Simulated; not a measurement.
Forms of Sn₂PbO₂: one energy to predict

Method: DFT PBE, scalar-relativistic, plane waves, PAW. Settings: cutoff 420 eV, Γ-centred meshes spaced at most about 0.3 Å⁻¹, and about 0.25 Å⁻¹ or finer for metals (2π included), Gaussian smearing. No spin polarisation.

All energies are static (0 K, no zero-point motion). Rows are sorted by volume; energies count from the lowest form computed. Coordination counts O atoms around Pb and Sn (those within 1.25 times the shortest such distance or 1.15 times the sum of covalent radii, 1.27 where that leaves under three; the shortest distance is added where it exceeds 1.18 times the sum of covalent radii; a slash parts the counts of unlike sites).

```csv
row,form,source,atoms,coordination,V (Å³/atom),gap on mesh (eV),ΔE (meV/atom)
1,P6/mmm,invented,5,"Sn 2, Pb 6 from 2.9 Å",19.4,0,257
2,Cmmm,invented,5,"Sn 4, Pb 8 from 3.8 Å",20.2,0,?
3,P-3m1,invented,5,"Sn 4, Pb 6 from 4.3 Å",21.5,0,33
4,P4/mmm,invented,5,"Sn 2/8 from 3.2 Å, Pb 8 from 3.6 Å",22.4,0,805
5,P3m1,invented,5,"Sn 4, Pb 4 from 4.2 Å",23.0,0,0
```

The cell of row 2:

Space group Cmmm (No. 65). a = 3.235 Å, b = 18.550 Å, c = 3.374 Å, α = 90.00°, β = 90.00°, γ = 90.00°
```json
{"atom": "Sn", "site": "4i", "symmetry": "m2m", "x": "0.0000", "y": "0.8303", "z": "0.0000"}
{"atom": "Pb", "site": "2a", "symmetry": "mmm", "x": "0.0000", "y": "0.0000", "z": "0.0000"}
{"atom": "O", "site": "4j", "symmetry": "m2m", "x": "0.0000", "y": "0.6612", "z": "0.5000"}
```

Question: How far above the lowest form does the open row lie?

Answer: 274 meV/atom, which puts it above row 1 and below row 4. Counting O atoms around Pb and Sn, row 2 has Sn 4, Pb 8 from 3.8 Å and the lowest form (row 5) has Sn 4, Pb 4 from 4.2 Å.

An observed structure of this formula, if there is one, may be missing.

For metals, differences of a few meV/atom aren't resolved. No dispersion correction is applied, so the spacing and binding between layers, chains or molecules are poorly described (P3m1, P-3m1), and this can change margins and order among such cells. These runs have no spin–orbit coupling, which can matter for Pb. Cells relaxed within their symmetry can be saddle points. Some types were kept out of the candidates beforehand, so the set may lack a known form.
